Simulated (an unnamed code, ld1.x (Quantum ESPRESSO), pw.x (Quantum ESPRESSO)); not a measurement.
# Equation-of-state test of one PAW potential (phosphorus (P))

ld1.x (Quantum ESPRESSO) 7.5 input, shortened:

```
&input
   title='P', zed=15., rel=1, dft='PBE', iswitch=3,
   config='[Ne] 3s2 3p3'
 /
 &inputp
   pseudotype=3, lpaw=.true., tm=.true., lloc=-1, rcloc=1.45,
   nlcc=.true., new_core_ps=.true., rcore=0.90,
   which_augfun='PSQ', rmatch_augfun_nc=.true.
 /
4
3S  1  0   2.00   0.00  1.25  1.60  0.0
3S  1  0   0.00   3.30  1.25  1.60  0.0
3P  2  1   3.00   0.00  1.10  1.40  0.0
3P  2  1   0.00  -0.10  1.10  1.40  0.0
 &test
   configts(1)='3s2 3p3'
 /
```

Crystal test: bcc P in pw.x 7.5, no spin, 15³ k-points, Fermi–Dirac smearing 0.01 Ry, cutoffs 40/360 Ry. The reference is all-electron LAPW (unnamed code) with the same functional, mesh and smearing; V0 and B0 come from Birch–Murnaghan fits to the pressures at five volumes. Errors are pseudo minus all-electron; Δ is the rms difference of the E(V) curves that follow from these fits, minima aligned, over ±6 % about the mean V0. Mesh and smearing are coarse, so the numbers serve the comparison and aren't converged zero-temperature values; the lattice is a test structure that the element need not adopt.

All-electron: a0 = 3.052 Å (V0 = 14.22 Å³/atom), B0 = 95.6 GPa.

Task: How far does the potential miss the all-electron equation of state?

Result: mean pressure error (GPa): +4.64; a0 (Å): 3.099; a0 error (%): +1.52; B0 error (%): -0.2; Δ (meV/atom): 13.8. This is a poor potential for the solid.

```csv
V (Å³/atom),P all-electron (GPa),P pseudo (GPa)
13.593,4.70,10.22
13.950,1.90,6.94
14.308,-0.58,4.03
14.666,-2.78,1.43
15.023,-4.74,-0.89
```

Task: At the middle volume, how do free energy and pressure move when the wave cutoff is lowered (ecutrho held at 360 Ry)?

Result:

```json
{"cutoff (Ry)": "18", "shift of F (meV/atom)": "+51.9", "shift of P (GPa)": "-0.75"}
{"cutoff (Ry)": "24", "shift of F (meV/atom)": "+14.0", "shift of P (GPa)": "-0.45"}
{"cutoff (Ry)": "32", "shift of F (meV/atom)": "+1.5", "shift of P (GPa)": "-0.04"}
```

The run at the middle volume (120 k-points, 6 iterations) took about 6.7 s on one core of a shared host (Neoverse-V1, 32 threads, 247 GiB, load 16).
